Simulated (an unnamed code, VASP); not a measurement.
## One calculation of SnS, two programs

```
CELL_PARAMETERS angstrom
3.66318 0.00000 0.00000
0.00000 3.66318 0.00000
0.00000 0.00000 3.66318
ATOMIC_POSITIONS crystal
Sn 0.00000 0.00000 0.00000
S 0.50000 0.50000 0.50000
```

The cell was built by a generator and needn't be a form met in nature.

Alike in both runs: task band structure; functional PBEsol; k mesh 7 × 7 × 7; occupations fermi-dirac, width 0.05 eV; no spin polarisation.

|  | VASP | unnamed code |
| --- | --- | --- |
| version | VASP 6.6.1 | unnamed code |
| potentials or method | VASP PAW PBE potentials, release 64 (Sn_d, S) | unnamed-code PAW |
| plane-wave cutoff (eV) | 520 | 420 |
| valence electrons in the cell | 20 | 20 |

|  | VASP | unnamed code | unnamed code less VASP |
| --- | --- | --- | --- |
| gap on the k mesh at the Fermi level (eV) | none | none | - |
| pressure (GPa) | -7.5 | -7.5 | +0.04 |

A gap of «none» marks a metal or a gap that the smearing closes. The functional is the same, so the differences come from potentials, cutoffs and numerics.

Caveats: spin-orbit coupling is left out, which moves the levels of the heavy elements; the PAW data sets were made with another functional, which shifts forces and pressure a little (VASP); the PAW data sets come from PBE, with cores solved anew for the run's functional, which leaves a small shift of forces and pressure (unnamed code).

Time and hardware:

|  | VASP | unnamed code |
| --- | --- | --- |
| wall time | not given | 1.5 s |
| run on | 1 core | 2 threads |
| processor | AMD EPYC 7R43 (Zen 3) | Arm Neoverse V2 |
| launch command | `mpirun -np 1 vasp_std > vasp.out` | `dft run input.yaml --threads 2 --pin off --max-ram 5632MiB --backend cpu --events-out ev --progress --plain --runs-dir out` |

Each run was timed once on a host shared with other jobs, which can slow it. A run may also have computed things that aren't shown. The unnamed code was a development build.
